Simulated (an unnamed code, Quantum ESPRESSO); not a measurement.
# The work function of K(100), 5 layers, one monolayer of Li on hollow sites, level by level, part 2 of 6

Aim: the work function of each face of K(100), 5 layers, one monolayer of Li on hollow sites, and how it moves with functional, pseudopotentials and boundary condition.

Quantum ESPRESSO 7.5; plane-wave DFT, PBE, GBRV ultrasoft pseudopotentials; geometry and cross-check by the unnamed code with PAW datasets.

So far. Step 2 (Geometry from the unnamed code): The relaxation lowers the energy by 7 meV an atom. Held were the atoms numbered 1, 2 and 3; the forces quoted are those on the free ones.

### 3. Ground state

The two faces differ, so the slab has a dipole. tefield with eamp = 0 and dipfield cancel the false field of the periodic images; the ramp (emaxpos, eopreg) must lie in the vacuum. pw.x drops all symmetry for this, which costs k-points.

Level of this step: plane-wave DFT, PBE, GBRV ultrasoft pseudopotentials (Quantum ESPRESSO 7.5).

File scf.in:

```
&control
  prefix = 'scf'
  outdir = './out'
  pseudo_dir = './pseudo'
  calculation = 'scf'
  tprnfor = .true.
  tefield = .true.
  dipfield = .true.
/
&system
  ibrav = 0
  nat = 6
  ntyp = 2
  ecutwfc = 40
  ecutrho = 200
  occupations = 'smearing'
  smearing = 'mv'
  degauss = 0.02
  edir = 3
  emaxpos = 0.97
  eopreg = 0.04
  eamp = 0.0
/
&electrons
  conv_thr = 1e-07
  mixing_beta = 0.4
  electron_maxstep = 120
  mixing_mode = 'local-TF'
/
ATOMIC_SPECIES
  K   39.0983  k_pbe_v1.4.uspp.F.UPF
  Li  6.9400  li_pbe_v1.4.uspp.F.UPF
CELL_PARAMETERS angstrom
  5.23000000000000 0.00000000000000 0.00000000000000
  0.00000000000000 5.23000000000000 0.00000000000000
  0.00000000000000 0.00000000000000 29.46000000000000
ATOMIC_POSITIONS crystal
  K   0.000000000000 0.000000000000 0.281737949800
  K   0.500000000000 0.500000000000 0.370502376100
  K   0.000000000000 0.000000000000 0.459266802400
  K   0.500000000000 0.500000000000 0.548909036946
  K   0.000000000000 0.000000000000 0.642704669783
  Li  0.500000000000 0.500000000000 0.677052500970
K_POINTS automatic
  4 4 1 0 0 0
```

On the command line:

```bash
$ OMP_NUM_THREADS=1 mpirun -n 4 pw.x -nk 1 -in scf.in > scf.out
```

Log:

```text
Program PWSCF v.7.5 starts
[citation notice left out]

     Parallel version (MPI & OpenMP), running on       4 processor cores
     Number of MPI processes:                 4
     Threads/MPI process:                     1

     MPI processes distributed on     1 nodes
[...]
Current dimensions of program PWSCF are:
     Max number of different atomic species (ntypx) = 10
     Max number of k-points (npk) =  40000
     Max angular momentum in pseudopotentials (lmaxx) =  4
     Presently no symmetry can be used with electric field

     R & G space division:  proc/nbgrp/npool/nimage =       4
     Subspace diagonalization in iterative solution of the eigenvalue problem:
     a serial algorithm will be used

     Parallelization info
     --------------------
     sticks:   dense  smooth     PW     G-vecs:    dense   smooth      PW
     Min         391     309     88                64977    46427    7135
     Max         392     310     90                64992    46438    7142
     Sum        1565    1237    357               259935   185725   28557

     Using Slab Decomposition

     bravais-lattice index     =            0
     lattice parameter (alat)  =       9.8833  a.u.
     unit-cell volume          =    5437.9188 (a.u.)^3
     number of atoms/cell      =            6
     number of atomic types    =            2
     number of electrons       =        48.00
     number of Kohn-Sham states=           29
     kinetic-energy cutoff     =      40.0000  Ry
     charge density cutoff     =     200.0000  Ry
     scf convergence threshold =      1.0E-07
     mixing beta               =       0.4000
     number of iterations used =            8  local-TF  mixing
     Exchange-correlation=  SLA  PW   PBX  PBC
                           (   1   4   3   4   0   0   0)

     celldm(1)=   9.883268  celldm(2)=   0.000000  celldm(3)=   0.000000
     celldm(4)=   0.000000  celldm(5)=   0.000000  celldm(6)=   0.000000

     crystal axes: (cart. coord. in units of alat)
               a(1) = (   1.000000   0.000000   0.000000 )
               a(2) = (   0.000000   1.000000   0.000000 )
               a(3) = (   0.000000   0.000000   5.632887 )

     reciprocal axes: (cart. coord. in units 2 pi/alat)
               b(1) = (  1.000000  0.000000  0.000000 )
               b(2) = (  0.000000  1.000000  0.000000 )
               b(3) = (  0.000000  0.000000  0.177529 )

     PseudoPot. # 1 for K  read from file:
     ./pseudo/k_pbe_v1.4.uspp.F.UPF
     Pseudo is Ultrasoft + core correction, Zval =  9.0
     Generated by new atomic code, or converted to UPF format
     Using radial grid of  841 points,  6 beta functions with:
                l(1) =   0
                l(2) =   0
                l(3) =   1
                l(4) =   1
                l(5) =   2
                l(6) =   2
     Q(r) pseudized with  6 coefficients,  rinner =    1.500   1.500   1.500
                                                       1.500   1.500

     PseudoPot. # 2 for Li read from file:
     ./pseudo/li_pbe_v1.4.uspp.F.UPF
     Pseudo is Ultrasoft, Zval =  3.0
     Generated by new atomic code, or converted to UPF format
     Using radial grid of  751 points,  5 beta functions with:
                l(1) =   0
                l(2) =   0
                l(3) =   0
                l(4) =   1
                l(5) =   1
     Q(r) pseudized with 10 coefficients,  rinner =    1.150   1.150   1.150

     atomic species   valence    mass     pseudopotential
     K                 9.00    39.09830     K ( 1.00)
     Li                3.00     6.94000     Li( 1.00)

     No symmetry found

   Cartesian axes

     site n.     atom                  positions (alat units)
         1        K      tau(   1) = (   0.0000000   0.0000000   1.5869981  )
         2        K      tau(   2) = (   0.5000000   0.5000000   2.0869981  )
         3        K      tau(   3) = (   0.0000000   0.0000000   2.5869981  )
         4        K      tau(   4) = (   0.5000000   0.5000000   3.0919427  )
         5        K      tau(   5) = (   0.0000000   0.0000000   3.6202829  )
         6        Li     tau(   6) = (   0.5000000   0.5000000   3.8137604  )

     number of k points=    10  Marzari-Vanderbilt smearing, width (Ry)=  0.0200
                       cart. coord. in units 2pi/alat
        k(    1) = (   0.0000000   0.0000000   0.0000000), wk =   0.1250000
        k(    2) = (   0.0000000   0.2500000   0.0000000), wk =   0.2500000
        k(    3) = (   0.0000000  -0.5000000   0.0000000), wk =   0.1250000
        k(    4) = (   0.2500000   0.0000000   0.0000000), wk =   0.2500000
        k(    5) = (   0.2500000   0.2500000   0.0000000), wk =   0.2500000
        k(    6) = (   0.2500000  -0.5000000   0.0000000), wk =   0.2500000
        k(    7) = (   0.2500000  -0.2500000   0.0000000), wk =   0.2500000
        k(    8) = (  -0.5000000   0.0000000   0.0000000), wk =   0.1250000
        k(    9) = (  -0.5000000   0.2500000   0.0000000), wk =   0.2500000
        k(   10) = (  -0.5000000  -0.5000000   0.0000000), wk =   0.1250000

     Dense  grid:   259935 G-vectors     FFT dimensions: (  45,  45, 256)

     Smooth grid:   185725 G-vectors     FFT dimensions: (  40,  40, 225)

     Initial potential from superposition of free atoms

     starting charge      45.0322, renormalised to      48.0000

     negative rho (up, down):  2.578E-04 0.000E+00

     Adding external electric field

     Computed dipole along edir(3) :
        Dipole                3.4066 Ry au,          8.6588 Debye
        Dipole field          0.0079 Ry au,

        Potential amp.       -0.8415 Ry
        Total length         53.4445 bohr

     Starting wfcs are   45 randomized atomic wfcs

     Self-consistent Calculation

     iteration #  1     ecut=    40.00 Ry     beta= 0.40
     Davidson diagonalization with overlap
     ethr =  1.00E-02,  avg # of iterations = 11.4

     negative rho (up, down):  4.667E-02 0.000E+00

     Adding external electric field

     Computed dipole along edir(3) :
        Dipole                2.6495 Ry au,          6.7343 Debye
        Dipole field          0.0061 Ry au,

        Potential amp.       -0.6544 Ry
        Total length         53.4445 bohr

     total energy              =    -301.20160758 Ry
[...]
total energy              =    -299.33966567 Ry
     estimated scf accuracy    <       0.00003630 Ry

     iteration # 50     ecut=    40.00 Ry     beta= 0.40
[...]
negative rho (up, down):  1.037E-03 0.000E+00

[...]
Dipole               -0.1676 Ry au,         -0.4260 Debye
[...]
total energy              =    -299.33967379 Ry
     estimated scf accuracy    <       0.00014764 Ry

     iteration # 51     ecut=    40.00 Ry     beta= 0.40
[...]
negative rho (up, down):  7.417E-04 0.000E+00

[...]
Dipole               -0.1695 Ry au,         -0.4308 Debye
[...]
total energy              =    -299.33966712 Ry
     estimated scf accuracy    <       0.00017102 Ry

     iteration # 52     ecut=    40.00 Ry     beta= 0.40
[...]
c_bands:  1 eigenvalues not converged
[...]
negative rho (up, down):  9.746E-04 0.000E+00

[...]
Dipole               -0.1699 Ry au,         -0.4320 Debye
[...]
total energy              =    -299.33967126 Ry
     estimated scf accuracy    <       0.00000899 Ry

     iteration # 53     ecut=    40.00 Ry     beta= 0.40
[...]
negative rho (up, down):  3.819E-04 0.000E+00

[...]
Dipole               -0.1718 Ry au,         -0.4366 Debye
[...]
total energy              =    -299.33966444 Ry
     estimated scf accuracy    <       0.00000430 Ry

     iteration # 54     ecut=    40.00 Ry     beta= 0.40
[...]
negative rho (up, down):  2.726E-04 0.000E+00

[...]
Dipole               -0.1723 Ry au,         -0.4379 Debye
[...]
total energy              =    -299.33966261 Ry
     estimated scf accuracy    <       0.00004715 Ry

     iteration # 55     ecut=    40.00 Ry     beta= 0.40
[...]
negative rho (up, down):  9.898E-05 0.000E+00

[...]
Dipole               -0.1728 Ry au,         -0.4391 Debye
[...]
total energy              =    -299.33966224 Ry
     estimated scf accuracy    <       0.00000215 Ry

     iteration # 56     ecut=    40.00 Ry     beta= 0.40
[...]
negative rho (up, down):  6.142E-05 0.000E+00

[...]
Dipole               -0.1734 Ry au,         -0.4407 Debye
[...]
total energy              =    -299.33966227 Ry
     estimated scf accuracy    <       0.00000031 Ry

     iteration # 57     ecut=    40.00 Ry     beta= 0.40
[...]
negative rho (up, down):  6.395E-05 0.000E+00

[...]
Dipole               -0.1735 Ry au,         -0.4410 Debye
[...]
total energy              =    -299.33966244 Ry
     estimated scf accuracy    <       0.00000012 Ry

     iteration # 58     ecut=    40.00 Ry     beta= 0.40
[...]
negative rho (up, down):  6.126E-05 0.000E+00

[...]
Dipole               -0.1730 Ry au,         -0.4397 Debye
[...]
End of self-consistent calculation

          k = 0.0000 0.0000 0.0000 ( 23145 PWs)   bands (ev):

   -48.5490 -32.8962 -32.5122 -32.5010 -32.4431 -32.2280 -16.3787 -16.3530
   -16.3530 -16.0020 -15.9900 -15.9900 -15.9755 -15.9636 -15.9636 -15.9190
   -15.9189 -15.9046 -15.7394 -15.6862 -15.6862  -2.4838  -2.1527  -1.4861
    -0.6252   0.1542   0.8163   1.2732   1.4256

          k = 0.0000 0.2500 0.0000 ( 23172 PWs)   bands (ev):

   -48.5490 -32.8960 -32.5118 -32.5011 -32.4430 -32.2278 -16.3783 -16.3589
   -16.3524 -16.0037 -16.0002 -15.9859 -15.9722 -15.9675 -15.9655 -15.9238
   -15.9199 -15.9031 -15.7385 -15.6922 -15.6858  -2.1057  -1.7885  -1.1390
    -0.3065   0.4434   0.4577   0.7107   1.1205

          k = 0.0000-0.5000 0.0000 ( 23236 PWs)   bands (ev):

   -48.5490 -32.8959 -32.5115 -32.5011 -32.4430 -32.2277 -16.3781 -16.3645
   -16.3519 -16.0073 -16.0072 -15.9799 -15.9726 -15.9697 -15.9694 -15.9278
   -15.9210 -15.9022 -15.7379 -15.6980 -15.6856  -1.1214  -0.9874  -0.7706
    -0.7263  -0.1975  -0.1449   0.5285   0.7194

          k = 0.2500 0.0000 0.0000 ( 23172 PWs)   bands (ev):

   -48.5490 -32.8960 -32.5118 -32.5011 -32.4430 -32.2278 -16.3783 -16.3589
   -16.3524 -16.0037 -16.0002 -15.9859 -15.9722 -15.9675 -15.9655 -15.9238
   -15.9199 -15.9031 -15.7385 -15.6922 -15.6858  -2.1057  -1.7885  -1.1390
    -0.3065   0.4434   0.4577   0.7107   1.1206

          k = 0.2500 0.2500 0.0000 ( 23246 PWs)   bands (ev):

   -48.5490 -32.8959 -32.5116 -32.5010 -32.4429 -32.2277 -16.3778 -16.3584
   -16.3582 -16.0034 -15.9982 -15.9945 -15.9763 -15.9673 -15.9660 -15.9251
   -15.9229 -15.9030 -15.7383 -15.6919 -15.6916  -1.7427  -1.4348  -0.7980
     0.0094   0.6561   0.7090   0.7750   0.8496

          k = 0.2500-0.5000 0.0000 ( 23290 PWs)   bands (ev):

   -48.5490 -32.8958 -32.5114 -32.5010 -32.4428 -32.2276 -16.3772 -16.3641
   -16.3578 -16.0060 -16.0042 -15.9875 -15.9846 -15.9691 -15.9647 -15.9276
   -15.9248 -15.9027 -15.7380 -15.6975 -15.6914  -0.8398  -0.6446  -0.4553
    -0.3828   0.1474   0.1582   0.8134   0.9407

[...]
the Fermi energy is    -0.4453 ev

!    total energy              =    -299.33966253 Ry
     estimated scf accuracy    <       0.00000005 Ry
     smearing contrib. (-TS)   =       0.00070403 Ry
     internal energy E=F+TS    =    -299.34036657 Ry

     The total energy is F=E-TS. E is the sum of the following terms:
     one-electron contribution =    -980.09615869 Ry
     hartree contribution      =     486.80018695 Ry
     xc contribution           =     -48.11676789 Ry
     ewald contribution        =     242.07230390 Ry
     electric field correction =       0.00006917 Ry

     convergence has been achieved in  58 iterations

     negative rho (up, down):  6.126E-05 0.000E+00

     Forces acting on atoms (cartesian axes, Ry/au):

     atom    1 type  1   force =     0.00002007   -0.00000874   -0.00017533
     atom    2 type  1   force =    -0.00005024   -0.00000081    0.00101023
     atom    3 type  1   force =     0.00001557    0.00000804   -0.00050989
     atom    4 type  1   force =     0.00001049   -0.00003988   -0.00003532
     atom    5 type  1   force =    -0.00000901    0.00004873    0.00000219
     atom    6 type  2   force =     0.00001311   -0.00000734   -0.00029188

     Total force =     0.001186     Total SCF correction =     0.000425
     SCF correction compared to forces is large: reduce conv_thr to get better values

[...]
=------------------------------------------------------------------------------=
   JOB DONE.
=------------------------------------------------------------------------------=
[key lines of the parts left out:]
Dipole field         -0.0004 Ry au,
```

This step gave:

```
free energy             : -4072.7236 eV
Fermi energy            : -0.4453 eV
dipole along the normal : -0.09154 e·Å
```

The run needed 58 iterations to bring the estimated error under 1e-07 Ry; the largest force on any atom, held or free, is 0.03 eV/Å.

### 4. Electrostatic potential

The vacuum level is read from the electrostatic potential (plot_num = 11), averaged over planes.

File pot.in:

```
&inputpp
  prefix = 'scf'
  outdir = './out'
  filplot = 'pot.dat'
  plot_num = 11
/
```

On the command line:

```bash
$ OMP_NUM_THREADS=1 mpirun -n 4 pp.x -in pot.in > pot.out
```

Log:

```text
[banner, memory and clock lines left out]
Program POST-PROC v.7.5 starts

          URL

     ./out/scf.save/

     IMPORTANT: XC functional enforced from input :
     Exchange-correlation= PBE
                           (   1   4   3   4   0   0   0)
     Any further DFT definition will be discarded
     Please, verify this is what you really want

     negative rho (up, down):  6.126E-05 0.000E+00

     Adding external electric field

     Computed dipole along edir(3) :
        Dipole               -0.1730 Ry au,         -0.4397 Debye
        Dipole field         -0.0004 Ry au,

        Potential amp.        0.0427 Ry
        Total length         53.4445 bohr

     Calling punch_plot, plot_num =  11

     Adding external electric field

     Computed dipole along edir(3) :
        Dipole               -0.1730 Ry au,         -0.4397 Debye
        Dipole field         -0.0004 Ry au,

        Potential amp.        0.0427 Ry
        Total length         53.4445 bohr

     Writing data to file  pot.dat
     Message from routine chdens:
     namelist plot not found or invalid, exiting
```

Numbers from this step:

```
work function of the upper face                                       : 2.806 eV
slope of the potential above                                          : 4.28e-4 eV/Å
upper vacuum line continued to the top atoms, over the Fermi level    : 2.804 eV
work function of the lower face                                       : 2.199 eV
slope of the potential below                                          : -0.002417 eV/Å
lower vacuum line continued to the bottom atoms, over the Fermi level : 2.185 eV
```

The potential energy, planar mean oscillates, so the rows of the table below give means over windows of 2.7 Å about each position, cut where the curve ends. Its maxima inside the range that stand out by 2 % of the span (Å: eV): 9.7: 0.964, 12.2: 0.959, 14.8: 1.01, 17.6: 1.39, 28.4: 2.81. Its minima: 8.3: -4.94, 10.9: -4.71, 13.6: -4.66, 16.2: -4.71, 19.0: -4.83.

Electrostatic potential energy of an electron, with the sawtooth; zero at the Fermi level. Potential energy, planar mean against z; means over each step:

z (Å), potential energy, planar mean (eV) and a bar from the least value:
```
     1.35       2.21 ##########################
     4.05       2.18 #########################
     6.75       0.84 ################
     9.45      -1.31 
    12.15      -1.26 
    14.85      -1.21 #
    17.55      -0.74 ####
    20.25      -0.31 #######
    22.95       2.73 #############################
    25.65       2.81 ##############################
    28.35       2.74 ##############################
```

Electrostatic potential energy in the ca plane at fractional y = 0.500, with atoms of K and Li within 0.2 Å of it. With pseudopotentials it is smooth inside the atoms' cores, unlike the true potential.

Ten even steps from '0' (-19 eV) to '9' (3 eV), each cell a mean:
```
99999999999999999999999999999999999999999999
99999999999999999999999999999999999999999999
89999999999888899999999999999999999999999999
78999999998776788999998888999999999999999999
47899999987521357899987667889999999999999999
05799999986100026899874114789999999999999999
03789999985000005899871112689999999999999999
04789999986000016899873003689999999999999999
26899999987410147899986446789999999999999999
68899999998754578999998778899999999999999999
88999999999888889999999999999999999999999999
99999999999999999999999999999999999999999999
99999999999999999999999999999999999999999999
99999999999999999999999999999999999999999999
```
Columns run along c (16.0 Å, from fractional 0.39 to 0.93 of the cell; values clipped at the 3rd and 97th percentile), rows up along a (5.2 Å). Atoms in or near the plane, at fractional coordinates: K at (0.55, 0.50), Li at (0.68, 0.50).

The vacuum is flat to 2.4 meV/Å, so its level is well defined. Inside the slab the curve depends on the local part of the pseudopotentials; only the vacuum level has a meaning of its own.

### 5. Macroscopic average

average.x takes the planar mean and smooths it over a window of one repeat.

File avg.in:

```
1
pot.dat
1.0
451
3
4.9416338159
```

On the command line:

```bash
$ OMP_NUM_THREADS=1 average.x < avg.in > avg.out
```

Log:

```text
[banner, memory and clock lines left out]
Program AVERAGE v.7.5 starts

          URL

     Reading header from file  pot.dat
     Reading data from file  pot.dat
     Output written to file avg.dat

[...]
```

This step gave:

```
average.x's running mean inside the slab, on the run's own zero                  : -1.597 eV
mean potential by an exact Fourier window inside the slab, on the run's own zero : -1.597 eV
```

The potential energy (planar mean) oscillates, so the rows of the table below give means over windows of 2.71 Å about each position, cut where the curve ends. Its maxima inside the range that stand out by 2 % of the span (Å: eV): 9.6: 0.964, 12.2: 0.960, 14.8: 1.01, 17.6: 1.39, 28.5: 2.81. Its minima: 8.3: -4.94, 10.9: -4.71, 13.6: -4.65, 16.2: -4.76, 18.9: -4.83.

Electrostatic potential energy of an electron, with the sawtooth; zero at the Fermi level; window 2.6150 Å. Potential energy against z; means over each step:

```
z (Å)  planar mean (eV)  running mean (eV)
 1.35              2.21               2.25
 4.06              2.18               2.16
 6.77             0.773              0.571
 9.48             -1.33              -1.21
12.19             -1.28              -1.15
14.90             -1.22              -1.12
17.61            -0.755             -0.955
20.32            -0.114             0.0280
23.03              2.74               2.67
25.74              2.81               2.81
28.45              2.73               2.68
```

Where the running mean is not flat inside, average.x's window, rounded to the grid, doesn't match the spacings there.

(Part 2 of 6 ends here.)

[Logs are printed without paths, hosts, clocks, repeated set-up lines and the standing remarks that a program may print on its own settings, such as how far it seeks lower states.]

[Hosts, paths, dates, database ids (printed as entryN), source tags and the programs' standing remarks are cut or masked in the printed files.]

[Maps of the electrostatic potential energy from the unnamed code leave out the sawtooth potential of an applied field or a dipole correction, so their vacuum need not be flat; planar profiles and work functions include it.]
